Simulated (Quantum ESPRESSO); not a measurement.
# MgO (Periclase): modes at Γ and the response to a field, part 4 of 5

Aim: the zone-centre modes of MgO (Periclase).

Quantum ESPRESSO 7.5; DFT PBE, scalar-relativistic, plane waves, GBRV ultrasoft pseudopotentials.

So far. Step 6 (Modes with the sum rule): The rule moves no optical mode by more than 0.1 cm⁻¹. Step 8 (Modes along a direction of q (1 0 0)): The field moves one mode, from 366 to 679 cm⁻¹; the others stay.

The database entry behind the starting cell differs from later determinations by our own check (about 0.1 % long), so it need not match the best structure at ambient conditions.

## 10. Linear response at Γ, volume × 0.94

It starts from a fresh copy of the ground state of step 9.

ph.in reads:

```
phonons
 &inputph
    prefix='x',
    outdir='./tmp',
    fildyn='s.dyn',
    tr2_ph=1.0d-18,
    epsil=.true.,
 /
0.000000000000 0.000000000000 0.000000000000
```

Started as:

```
$ OMP_NUM_THREADS=1 mpirun -n 4 ph.x -nk 4 -in ph.in > ph.out
```

Log:

```text
[banners, grids, parts of the stress and lines that vanish by symmetry left out]
[banner, memory and clock lines left out]
Program PHONON v.7.5

     ./tmp/x.save/

     IMPORTANT: XC functional enforced from input :
     Exchange-correlation= PBE
                           (   1   4   3   4   0   0   0)
     Any further DFT definition will be discarded
     Please, verify this is what you really want

     G-vector sticks info

     Check: negative core charge=   -0.000001
     Reading collected, re-writing distributed wavefunctions in ./tmp/

     Number and degeneracy of irreps per q-point
       N         xq(1)         xq(2)         xq(3)   N irreps
       1   0.000000000   0.000000000   0.000000000       2
        3   3

     Calculation of q =    0.0000000   0.0000000   0.0000000

     phonons

     bravais-lattice index     =            0
     lattice parameter (alat)  =       5.5697  a.u.
     unit-cell volume          =     122.1766 (a.u.)^3
     number of atoms/cell      =            2
     number of atomic types    =            2
     kinetic-energy cut-off    =      55.0000  Ry
     charge density cut-off    =     440.0000  Ry
     convergence threshold     =      1.0E-18
     beta                      =       0.7000
     number of iterations used =            4
     Exchange-correlation= PBE
                           (   1   4   3   4   0   0   0)

     celldm(1)=    5.56973  celldm(2)=    0.00000  celldm(3)=    0.00000
     celldm(4)=    0.00000  celldm(5)=    0.00000  celldm(6)=    0.00000

     crystal axes: (cart. coord. in units of alat)
               a(1) = ( -0.7071  0.0000  0.7071 )
               a(2) = (  0.0000  0.7071  0.7071 )
               a(3) = ( -0.7071  0.7071  0.0000 )

     reciprocal axes: (cart. coord. in units 2 pi/alat)
               b(1) = ( -0.7071 -0.7071  0.7071 )
               b(2) = (  0.7071  0.7071  0.7071 )
               b(3) = ( -0.7071  0.7071 -0.7071 )

     Atoms inside the unit cell:

     Cartesian axes

     site n.  atom      mass           positions (alat units)
        1  Mg     24.3050   tau(    1) = (    0.00000    0.00000    0.00000  )
        2  O      15.9990   tau(    2) = (   -0.70711    0.70711    0.70711  )

     Computing dynamical matrix for
                    q = (   0.0000000   0.0000000   0.0000000 )

     49 Sym.Ops. (with q -> -q+G )

     G cutoff =  345.7496  (  19027 G-vectors)     FFT grid: ( 40, 40, 40)
     G cutoff =  172.8748  (   6735 G-vectors)  smooth grid: ( 27, 27, 27)
     number of k points=    72
                       cart. coord. in units 2pi/alat
        k(    1) = (   0.0000000   0.0000000   0.0000000), wk =   0.0011574
        k(    2) = (  -0.0589256   0.0589256  -0.0589256), wk =   0.0092593
        k(    3) = (  -0.1178511   0.1178511  -0.1178511), wk =   0.0092593
        [... further k-points left out ...]

     PseudoPot. # 1 for Mg read from file:
     ./pseudo/Mg.upf
     Pseudo is Ultrasoft, Zval = 10.0
     Using radial grid of  821 points,  7 beta functions with:
                l(1) =   0
                l(2) =   0
                l(3) =   0
                l(4) =   1
                l(5) =   1
                l(6) =   2
                l(7) =   2
     Q(r) pseudized with  8 coefficients,  rinner =    1.200   1.200   1.200
                                                       1.200   1.200

     PseudoPot. # 2 for O  read from file:
     ./pseudo/O.upf
     Pseudo is Ultrasoft + core correction, Zval =  6.0
     Using radial grid of  737 points,  5 beta functions with:
                l(1) =   0
                l(2) =   0
                l(3) =   1
                l(4) =   1
                l(5) =   2
     Q(r) pseudized with  8 coefficients,  rinner =    0.900   0.900   0.900
                                                       0.900   0.900

     Mode symmetry, O_h (m-3m)  point group:

     Electric field:
     Dielectric constant
     Born effective charges as d Force / d E

     Atomic displacements:
     There are    2 irreducible representations

     Representation     1      3 modes -  To be done

     Representation     2      3 modes -  To be done

     Alpha used in Ewald sum =   2.8000

     Electric Fields Calculation

      iter #   1   av.it.:   6.2
      thresh= 1.000E-02 alpha_mix =  0.700 |ddv_scf|^2 =  1.843E-08

      iter #   2   av.it.:  11.4
      thresh= 1.357E-05 alpha_mix =  0.700 |ddv_scf|^2 =  1.162E-09

      iter #   3   av.it.:  10.7
      thresh= 3.409E-06 alpha_mix =  0.700 |ddv_scf|^2 =  6.331E-11

      iter #   4   av.it.:  10.5
      thresh= 7.957E-07 alpha_mix =  0.700 |ddv_scf|^2 =  2.128E-13

      iter #   5   av.it.:  11.8
      thresh= 4.613E-08 alpha_mix =  0.700 |ddv_scf|^2 =  3.951E-16

      iter #   6   av.it.:  11.4
      thresh= 1.988E-09 alpha_mix =  0.700 |ddv_scf|^2 =  9.110E-18

      iter #   7   av.it.:  11.6
      thresh= 3.018E-10 alpha_mix =  0.700 |ddv_scf|^2 =  2.170E-19

     End of electric fields calculation

          Dielectric constant in cartesian axis

          (       3.167348259      -0.000000000      -0.000000000 )
          (      -0.000000000       3.167348259       0.000000000 )
          (      -0.000000000       0.000000000       3.167348259 )

          Effective charges (d Force / dE) in cartesian axis without acoustic sum rule applied (asr)

           atom    1  Mg    Mean Z*:        1.97637
      Ex  (        1.97637        0.00000        0.00000 )
      Ey  (        0.00000        1.97637        0.00000 )
      Ez  (        0.00000        0.00000        1.97637 )
           atom    2  O     Mean Z*:       -1.97433
      Ex  (       -1.97433       -0.00000       -0.00000 )
      Ey  (       -0.00000       -1.97433        0.00000 )
      Ez  (       -0.00000        0.00000       -1.97433 )

          Effective charges Sum: Mean:        0.00204
              0.00204       -0.00000       -0.00000
             -0.00000        0.00204        0.00000
             -0.00000        0.00000        0.00204

          Effective charges (d Force / dE) in cartesian axis with asr applied:
           atom    1  Mg    Mean Z*:        1.97535
      E*x (        1.97535        0.00000        0.00000 )
      E*y (        0.00000        1.97535        0.00000 )
      E*z (        0.00000        0.00000        1.97535 )
           atom    2  O     Mean Z*:       -1.97535
      E*x (       -1.97535       -0.00000       -0.00000 )
      E*y (       -0.00000       -1.97535       -0.00000 )
      E*z (       -0.00000       -0.00000       -1.97535 )

     Representation #   1 modes #   1   2   3

     Self-consistent Calculation

      iter #   1   av.it.:   6.8
      thresh= 1.000E-02 alpha_mix =  0.700 |ddv_scf|^2 =  8.185E-07

      iter #   2   av.it.:  11.7
      thresh= 9.047E-05 alpha_mix =  0.700 |ddv_scf|^2 =  1.855E-09

      iter #   3   av.it.:  11.8
      thresh= 4.307E-06 alpha_mix =  0.700 |ddv_scf|^2 =  2.904E-11

      iter #   4   av.it.:  11.5
      thresh= 5.389E-07 alpha_mix =  0.700 |ddv_scf|^2 =  2.036E-13

      iter #   5   av.it.:  11.7
      thresh= 4.512E-08 alpha_mix =  0.700 |ddv_scf|^2 =  3.503E-15

      iter #   6   av.it.:  12.0
      thresh= 5.919E-09 alpha_mix =  0.700 |ddv_scf|^2 =  2.705E-17

      iter #   7   av.it.:  11.3
      thresh= 5.201E-10 alpha_mix =  0.700 |ddv_scf|^2 =  1.582E-18

      iter #   8   av.it.:  12.2
      thresh= 1.258E-10 alpha_mix =  0.700 |ddv_scf|^2 =  2.049E-21

     End of self-consistent calculation

     Convergence has been achieved

     Representation #   2 modes #   4   5   6

     Self-consistent Calculation

      iter #   1   av.it.:   7.5
      thresh= 1.000E-02 alpha_mix =  0.700 |ddv_scf|^2 =  3.444E-06

      iter #   2   av.it.:  11.9
      thresh= 1.856E-04 alpha_mix =  0.700 |ddv_scf|^2 =  3.541E-08

      iter #   3   av.it.:  12.4
      thresh= 1.882E-05 alpha_mix =  0.700 |ddv_scf|^2 =  6.444E-10

      iter #   4   av.it.:  11.7
      thresh= 2.539E-06 alpha_mix =  0.700 |ddv_scf|^2 =  4.175E-11

      iter #   5   av.it.:  11.5
      thresh= 6.461E-07 alpha_mix =  0.700 |ddv_scf|^2 =  1.537E-13

      iter #   6   av.it.:  12.6
      thresh= 3.921E-08 alpha_mix =  0.700 |ddv_scf|^2 =  2.648E-16

      iter #   7   av.it.:  11.2
      thresh= 1.627E-09 alpha_mix =  0.700 |ddv_scf|^2 =  2.593E-17

      iter #   8   av.it.:  12.0
      thresh= 5.093E-10 alpha_mix =  0.700 |ddv_scf|^2 =  4.047E-20

     End of self-consistent calculation

     Convergence has been achieved

     Number of q in the star =    1
     List of q in the star:
          1   0.000000000   0.000000000   0.000000000

          Dielectric constant in cartesian axis

          (       3.167348259      -0.000000000      -0.000000000 )
          (      -0.000000000       3.167348259       0.000000000 )
          (      -0.000000000       0.000000000       3.167348259 )

          Effective charges (d Force / dE) in cartesian axis without acoustic sum rule applied (asr)

           atom    1  Mg    Mean Z*:        1.97637
      Ex  (        1.97637        0.00000        0.00000 )
      Ey  (        0.00000        1.97637        0.00000 )
      Ez  (        0.00000        0.00000        1.97637 )
           atom    2  O     Mean Z*:       -1.97433
      Ex  (       -1.97433       -0.00000       -0.00000 )
      Ey  (       -0.00000       -1.97433        0.00000 )
      Ez  (       -0.00000        0.00000       -1.97433 )

          Effective charges Sum: Mean:        0.00204
              0.00204       -0.00000       -0.00000
             -0.00000        0.00204        0.00000
             -0.00000        0.00000        0.00204

          Effective charges (d Force / dE) in cartesian axis with asr applied:
           atom    1  Mg    Mean Z*:        1.97535
      E*x (        1.97535        0.00000        0.00000 )
      E*y (        0.00000        1.97535        0.00000 )
      E*z (        0.00000        0.00000        1.97535 )
           atom    2  O     Mean Z*:       -1.97535
      E*x (       -1.97535       -0.00000       -0.00000 )
      E*y (       -0.00000       -1.97535       -0.00000 )
      E*z (       -0.00000       -0.00000       -1.97535 )

     Diagonalizing the dynamical matrix

     q = (    0.000000000   0.000000000   0.000000000 )

 **************************************************************************
     freq (    1) =      -0.184457 [THz] =      -6.152823 [cm-1]
     freq (    2) =      -0.184457 [THz] =      -6.152823 [cm-1]
     freq (    3) =      -0.184457 [THz] =      -6.152823 [cm-1]
     freq (    4) =      12.684607 [THz] =     423.112933 [cm-1]
     freq (    5) =      12.684607 [THz] =     423.112933 [cm-1]
     freq (    6) =      12.684607 [THz] =     423.112933 [cm-1]
 **************************************************************************

     Mode symmetry, O_h (m-3m)  point group:

     freq (   1-   3) =         -6.2  [cm-1]   --> T_1u G_15  G_4- I
     freq (   4-   6) =        423.1  [cm-1]   --> T_1u G_15  G_4- I
```

The job ended after 58 s (4 MPI ranks of Intel Xeon Gold 6455B (Sapphire Rapids), shared host).

Read from the output:

- miss of the charge sum rule: 0.002040 e
- largest acoustic frequency at the zone centre before the sum rule: -6.15 cm⁻¹
- highest optical zone-centre mode (no LO-TO term): 423.1 cm⁻¹
- lowest optical zone-centre mode: 423.1 cm⁻¹
- mean high-frequency dielectric constant: 3.167
- largest Born charge in size (third of the trace): 1.976 e

Born charge (rows field, columns displacement), before the sum rule (e), principal values of the symmetric part by kind of site:

| atom | atoms with these values | low | middle | high | mean |
| --- | --- | --- | --- | --- | --- |
| Mg1 | 1 | 1.98 | 1.98 | 1.98 | 1.98 |
| O2 | 1 | -1.97 | -1.97 | -1.97 | -1.97 |

In full for O2:

```
-1.97  0.00  0.00
 0.00 -1.97  0.00
 0.00  0.00 -1.97
```

High-frequency dielectric tensor:

```
3.17 0.00 0.00
0.00 3.17 0.00
0.00 0.00 3.17
```

The highest optical mode without the LO-TO term lies at 423.1 cm⁻¹.

## 11. Ground state, volume × 0.97

scf.in reads:

```
 &control
    calculation='scf',
    prefix='x',
    outdir='./tmp',
    pseudo_dir='./pseudo',
    tprnfor=.true.,
    tstress=.true.,
 /
 &system
    ibrav=0,
    nat=2,
    ntyp=2,
    ecutwfc=55.0,
    ecutrho=440.0,
    occupations='fixed',
    nbnd=10,
 /
 &electrons
    conv_thr=1.0d-12,
    mixing_beta=0.7,
    electron_maxstep=100,
 /
ATOMIC_SPECIES
 Mg     24.3050  Mg.upf
 O      15.9990  O.upf
CELL_PARAMETERS angstrom
    -2.106049048    0.000000000    2.106049048
     0.000000000    2.106049048    2.106049048
    -2.106049048    2.106049048    0.000000000
ATOMIC_POSITIONS crystal
 Mg     0.000000000   0.000000000   0.000000000
 O      0.500000000   0.500000000   0.500000000
K_POINTS automatic
 12 12 12 0 0 0
```

Started as:

```
$ OMP_NUM_THREADS=1 mpirun -n 4 pw.x -nk 4 -in scf.in > scf.out
```

Log:

```text
[banners, grids, parts of the stress and lines that vanish by symmetry left out]
[banner, memory and clock lines left out]
Program PWSCF v.7.5

[...]
kinetic-energy cutoff     =      55.0000  Ry
     charge density cutoff     =     440.0000  Ry
     scf convergence threshold =      1.0E-12
[...]
Exchange-correlation= SLA  PW   PBE  PBE
                           (   1   4   3   4   0   0   0)
[...]
48 Sym. Ops., with inversion, found
[...]
number of k points=    72
[...]
End of self-consistent calculation
[...]
highest occupied, lowest unoccupied level (ev):     7.8230   12.5906
!    total energy              =    -157.87361093 Ry
[...]
convergence has been achieved in  10 iterations
[...]
atom    1 type  1   force =     0.00000000    0.00000000   -0.00000000
     atom    2 type  2   force =    -0.00000000   -0.00000000   -0.00000000
     Total force =     0.000000     Total SCF correction =     0.000000
[...]
total   stress  (Ry/bohr**3)                   (kbar)     P=       47.39
[...]
XML data file, charge density, pseudopotentials, collected wavefunctions
```

Run time: 4.8 s. Hardware: 4 MPI ranks.

This step gave:

* volume per atom: 9.341 Å³
* pressure: 4.739 GPa
* gap on the k-mesh: 4.768 eV

## 12. Zone-centre response, volume × 0.97

It starts from a fresh copy of the ground state of step 11.

ph.in is that of step 10.

Started as:

```
$ OMP_NUM_THREADS=1 mpirun -n 4 ph.x -nk 4 -in ph.in > ph.out
```

Log:

```text
[banners, grids, parts of the stress and lines that vanish by symmetry left out]
[banner, memory and clock lines left out]
Program PHONON v.7.5

[...]
Exchange-correlation= PBE
                           (   1   4   3   4   0   0   0)
[...]
kinetic-energy cut-off    =      55.0000  Ry
     charge density cut-off    =     440.0000  Ry
     convergence threshold     =      1.0E-18
[...]
Exchange-correlation= PBE
                           (   1   4   3   4   0   0   0)
[...]
q = (   0.0000000   0.0000000   0.0000000 )
     49 Sym.Ops. (with q -> -q+G )
     G cutoff =  353.0674  (  19603 G-vectors)     FFT grid: ( 40, 40, 40)
     G cutoff =  176.5337  (   6879 G-vectors)  smooth grid: ( 27, 27, 27)
     number of k points=    72
[...]
Mode symmetry, O_h (m-3m)  point group:
[...]
Dielectric constant
[...]
End of electric fields calculation
          Dielectric constant in cartesian axis
[...]
Ey  (        0.00000        1.98920       -0.00000 )
      Ez  (        0.00000       -0.00000        1.98920 )
           atom    2  O     Mean Z*:       -1.98719
      Ex  (       -1.98719        0.00000       -0.00000 )
      Ey  (        0.00000       -1.98719        0.00000 )
      Ez  (       -0.00000        0.00000       -1.98719 )
          Effective charges Sum: Mean:        0.00201
[...]
Effective charges (d Force / dE) in cartesian axis with asr applied:
           atom    1  Mg    Mean Z*:        1.98820
[...]
atom    2  O     Mean Z*:       -1.98820
[...]
q = (    0.000000000   0.000000000   0.000000000 )
[...]
freq (    1) =      -0.216613 [THz] =      -7.225419 [cm-1]
     freq (    2) =      -0.216613 [THz] =      -7.225419 [cm-1]
     freq (    3) =      -0.216613 [THz] =      -7.225419 [cm-1]
     freq (    4) =      11.808040 [THz] =     393.873812 [cm-1]
     freq (    5) =      11.808040 [THz] =     393.873812 [cm-1]
     freq (    6) =      11.808040 [THz] =     393.873812 [cm-1]
[...]
Mode symmetry, O_h (m-3m)  point group:
     freq (   1-   3) =         -7.2  [cm-1]   --> T_1u G_15  G_4- I
     freq (   4-   6) =        393.9  [cm-1]   --> T_1u G_15  G_4- I
```

It took 60 s on 4 MPI ranks; 3.4 min of CPU time.

Read from the output:

```yaml
miss_of_the_charge_sum_rule: 0.002010 e
largest_acoustic_frequency_at_the_zone_centre_before_the_sum_rule: -7.23 cm⁻¹
highest_optical_zone_centre_mode_no_lo_to_term: 393.9 cm⁻¹
lowest_optical_zone_centre_mode: 393.9 cm⁻¹
mean_high_frequency_dielectric_constant: 3.202
largest_born_charge_in_size_third_of_the_trace: 1.989 e
```

Born charge (rows field, columns displacement), before the sum rule (e), principal values of the symmetric part by kind of site:

| atom | atoms with these values | low | middle | high | mean |
| --- | --- | --- | --- | --- | --- |
| Mg1 | 1 | 1.99 | 1.99 | 1.99 | 1.99 |
| O2 | 1 | -1.99 | -1.99 | -1.99 | -1.99 |

In full for Mg1:

```
1.99 0.00 0.00
0.00 1.99 0.00
0.00 0.00 1.99
```

The highest optical mode without the LO-TO term lies at 393.9 cm⁻¹, -29.2 from the run before.

## 13. Ground state, volume × 1.03

Edit scf.in of step 11 so:

```diff
@@ -26,5 +26,5 @@
 CELL_PARAMETERS angstrom
-    -2.106049048    0.000000000    2.106049048
-     0.000000000    2.106049048    2.106049048
-    -2.106049048    2.106049048    0.000000000
+    -2.148606960    0.000000000    2.148606960
+     0.000000000    2.148606960    2.148606960
+    -2.148606960    2.148606960    0.000000000
 ATOMIC_POSITIONS crystal
```

Started as:

```
$ OMP_NUM_THREADS=1 mpirun -n 4 pw.x -nk 4 -in scf.in > scf.out
```

Log:

```text
[banners, grids, parts of the stress and lines that vanish by symmetry left out]
[banner, memory and clock lines left out]
Program PWSCF v.7.5

[...]
kinetic-energy cutoff     =      55.0000  Ry
     charge density cutoff     =     440.0000  Ry
     scf convergence threshold =      1.0E-12
[...]
Exchange-correlation= SLA  PW   PBE  PBE
                           (   1   4   3   4   0   0   0)
[...]
48 Sym. Ops., with inversion, found
[...]
number of k points=    72
[...]
End of self-consistent calculation
[...]
highest occupied, lowest unoccupied level (ev):     7.1192   11.3241
!    total energy              =    -157.87370312 Ry
[...]
convergence has been achieved in  11 iterations
[...]
atom    1 type  1   force =     0.00000000    0.00000000    0.00000000
     atom    2 type  2   force =    -0.00000000    0.00000000   -0.00000000
     Total force =     0.000000     Total SCF correction =     0.000000
[...]
total   stress  (Ry/bohr**3)                   (kbar)     P=      -42.55
[...]
XML data file, charge density, pseudopotentials, collected wavefunctions
```

Wall time 5.1 s (4 MPI ranks).

Read from the output:

```yaml
volume_per_atom: 9.919 Å³
pressure: -4.255 GPa
gap_on_the_k_mesh: 4.205 eV
```

(Continued in part 5 of 5.)

[Host names and launcher messages were left out of these logs when they were recorded.]

[Logs are printed without paths, hosts, clocks, repeated set-up lines and the standing remarks that a program may print on its own settings, such as how far it seeks lower states.]

[Hosts, paths, dates, database ids (printed as entryN), source tags and the programs' standing remarks are cut or masked in the printed files.]
